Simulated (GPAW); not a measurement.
YN:

```
Y N
1.0
     3.35489    0.00000    0.00000
    -1.67744    2.90542    0.00000
     0.00000    0.00000    3.05272
Y N
1 1
Direct
  0.66667 0.33333 0.00000
  0.33334 0.66666 0.50000
```

The cell was built by a generator and needn't be a form met in nature.

Base run:

| Item | Value |
| --- | --- |
| Program | GPAW 26.7.0 |
| Functional | r2SCAN |
| Potentials or basis | GPAW PAW data sets (gpaw-data 1.2.1) |
| Cutoff | 800 eV |
| Basis | pw |
| k mesh | 6 × 6 × 6 |
| Occupations | fermi-dirac, width 0.05 eV |
| Spin | no spin polarisation |
| Hubbard terms | Y d U = 8 eV |

Its results: band gap on the k mesh 1.90 eV, direct; pressure 19.5 GPa.

Problem. The run is repeated on the same cell with these changes: hubbard terms from Y d U = 8 eV to Y d U = 6 eV. What comes out?

Solution. Band gap on the k mesh 1.66 eV, direct; pressure 14.2 GPa.

Caveats: the PAW data sets were made with another functional, which shifts forces and pressure a little.

A k mesh can miss the band edges.

Cost: of two timed runs behind this (inputs of 2 atoms), the shorter needed 2.1 min of wall time and the longer 2.2 min, on one thread of Arm Neoverse V2. The hosts were shared with other jobs.
